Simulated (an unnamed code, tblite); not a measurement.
MoS₂: GFN2-xTB, run from Python

These are simulated results from tblite 0.8.0, not measurements. The cell was built from a prototype and was relaxed with r2SCAN+rVV10 in plane waves (unnamed code). It may be hypothetical. It is a pair of stacked sheets, repeated along a and b, with vacuum along c. All runs are without spin polarisation.

In-plane lattice: a = 3.172 Å, b = 3.172 Å, γ = 120.0°; thickness between the outer nuclei 9.91 Å. Around Mo lie 6 S at 2.40 Å; around S lie 3 Mo at 2.40 Å.

tblite solves periodic systems at the zone centre alone, so the script builds a cluster of 3×3×1 conventional cells (54 atoms), which folds in a coarse mesh of k points.

run.py reads:

```python
import json
from ase import Atoms
from ase.build import make_supercell
from ase.units import Bohr, GPa, Hartree
from tblite.interface import Calculator

atoms = Atoms(['Mo', 'S', 'S', 'Mo', 'S', 'S'],
              cell=[[3.17156419, 0.0, 0.0], [-1.5857821, 2.74665516, 0.0], [0.0, 0.0, 43.38003584]],
              scaled_positions=[[0.333333333, 0.666666667, 0.244341385], [0.666666667, 0.333333333, 0.28020932], [0.666666667, 0.333333333, 0.208473653], [0.0, 0.0, 0.401116818], [0.666666667, 0.333333333, 0.43698455], [0.666666667, 0.333333333, 0.365248884]],
              pbc=True)
cluster = make_supercell(atoms, [[3, 0, 0], [0, 3, 0], [0, 0, 1]])
calc = Calculator('GFN2-xTB', cluster.numbers, cluster.positions / Bohr, lattice=cluster.cell[:] / Bohr, periodic=cluster.pbc)
calc.set('temperature', 0.02 / Hartree)
calc.set('max-iter', 150)
res = calc.singlepoint()
levels = res.get('orbital-energies') * Hartree
nv = round(res.get('orbital-occupations').sum() / 2)
cells = len(cluster) // len(atoms)
out = {'energy_per_cell': res.get('energy') * Hartree / cells, 'homo': levels[nv - 1], 'lumo': levels[nv],
       'stress': (-res.get('virial') * Hartree / cluster.get_volume() / GPa).tolist(), 'charges': res.get('charges')[:len(atoms)].tolist(), 'electrons': 2 * nv / cells}
json.dump(out, open('results.json', 'w'))
for key, value in out.items():
    print(key, value)
```

Command: `python run.py`.

What it printed:

```
------------------------------------------------------------
  cycle        total energy    energy error   density error
------------------------------------------------------------
      1     -148.5414563594  -1.4900907E+02   4.4406880E-01
      2     -144.3406199751   4.2008364E+00   7.5928159E-01
      3     -157.5178680900  -1.3177248E+01   2.4429774E-01
      4     -156.8483095548   6.6955854E-01   2.3138443E-01
      5     -155.6808735454   1.1674360E+00   1.7515095E-01
      6     -157.5962407660  -1.9153672E+00   8.9989660E-02
      7     -157.7976693741  -2.0142861E-01   3.6340572E-02
      8     -157.8185442965  -2.0874922E-02   7.9340853E-03
      9     -157.8187234798  -1.7918325E-04   8.5530294E-03
     10     -157.8195751251  -8.5164532E-04   5.4263189E-03
     11     -157.8199660141  -3.9088899E-04   5.0179076E-04
     12     -157.8199682879  -2.2738019E-06   3.6548678E-04
     13     -157.8199688418  -5.5389162E-07   2.4457165E-04
     14     -157.8199693213  -4.7956419E-07   7.3601292E-05
     15     -157.8199700193  -6.9797554E-07   3.5607737E-05
     16     -157.8199700283  -8.9746095E-09   1.8701832E-05
------------------------------------------------------------

energy_per_cell -477.1666807548631
homo -11.992496627714853
lumo -10.131436231715904
stress [[-0.8907055710507283, -3.414737682443566e-05, 9.326731020470727e-08], [-3.4147376824562436e-05, -0.8907448088153604, -2.069425785781931e-06], [9.326731024541759e-08, -2.069425785771815e-06, 1.3424747942486754]]
charges [0.12867615598647897, -0.08368516746961038, -0.04499338578030605, 0.12866847644673296, -0.04499385773106675, -0.08368557420159031]
electrons 36.0
```

The cycle table is in hartree for the whole cluster, and the lines after it are in eV (the energy for one cell). The printed stress is in GPa and positive in compression, and the pressure is its mean diagonal, here averaged over the vacuum too.

GFN2-xTB gives a gap of 1.86 eV. On the same cell, plane-wave PBE (unnamed code, 12×12×1 k points and the special points) gives a gap of 1.43 eV and r2SCAN a gap of 1.52 eV; on shared hosts these took about 24 and 53 core-seconds on the 6-atom cell. Semilocal gaps usually lie below measured ones. xTB was fitted to molecules, so gaps, charges and pressures of solids can be far off, and the gap also depends on the size of the cluster.

xTB was fitted mostly to molecules, and a small cluster samples few k points, so gaps, pressures and kinks along a curve can be far from a solid's.

The runs are scalar-relativistic, without spin-orbit coupling.
